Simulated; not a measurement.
Input deck for the program, then the block of the output on the nuclei.

The cell is an entry of the Crystallography Open Database (COD), relaxed with PBE at fixed cell and then changed (volume scaled by 1.06, ions relaxed).

```yaml
crystal:
  lattice:
    - [1.6125176786, 0.9309875158, 6.2434291826]
    - [-1.6125176786, 0.9309875158, 6.2434291826]
    - [0.0, -1.8619750317, 6.2434291826]
  atoms:
    - { symbol: Mo, position: [-6.1285e-06, -6.1285e-06, -6.1285e-06], spin: 2.0 }
    - { symbol: S, position: [0.24829506, 0.24829506, 0.24829506] }
    - { symbol: S, position: [0.4184110685, 0.4184110685, 0.4184110685] }
magnetization:
  spin_polarized: true
kpoints:
  mp_grid: { grid: [16, 16, 16] }
scf:
  occupations: { method: fermi_dirac, width: 0.02 }
hamiltonian:
  xc: pbe
  pseudopotentials: { kind: paw }
output:
  forces: true
  stress: true
  populations: true
  efg:
    quadrupole_moments_barn: { Mo: -0.022, S: -0.0694 }
    contact_densities: true
relax:
  f_tol: 0.02
  max_steps: 60
```

```sh
dft run input.yaml --threads 1 --pin off --max-ram 3072MiB --backend cpu --events-out ev --progress --plain --runs-dir out
```

The run relaxes the ions first, and the block belongs to the relaxed positions.

Of the output, the block on the nuclei alone is shown; the set-up, the SCF iterations, energies, forces and stress are cut.

```
--- PAW observables at the nuclei: V_zz in 10²¹ V/m², potentials from the cell's mean, atoms counted from 1 ---
  atom   1  Mo V_zz =    -8.117467   η = 0.0000   by run symmetry: allowed   C_q = +4.3181 MHz
            electrostatic potential = -6350.180720 V   contact ρ = 595253.908944 e/Å³   contact ρ_s (e/Å³): all electrons -0.000001, valence -0.000000
  atom   2  S  V_zz =    -5.709206   η = 0.0000   by run symmetry: allowed   C_q = +9.5805 MHz
            electrostatic potential = -1635.845809 V   contact ρ = 19771.353124 e/Å³   contact ρ_s (e/Å³): all electrons -0.000000, valence -0.000000
  atom   3  S  V_zz =    -5.593807   η = 0.0000   by run symmetry: allowed   C_q = +9.3869 MHz
            electrostatic potential = -1635.843336 V   contact ρ = 19771.382332 e/Å³   contact ρ_s (e/Å³): all electrons -0.000000, valence +0.000000
```

The relaxation (4 steps) took 3.7 min of wall time (3.7 min of CPU time) and 1.3 GiB at its peak, on 1 thread of Intel Xeon Platinum 8488C (Sapphire Rapids) (x86_64; 16 cores open to the job, memory cap 3.0 GiB, no GPU), a shared host with a load of 0.4 a core.

Without spin–orbit coupling (the program notes it for Mo) the gradients can shift by some per cent, and by up to a factor of two, as the program warns. The start moments die out, and the run ends without spin.
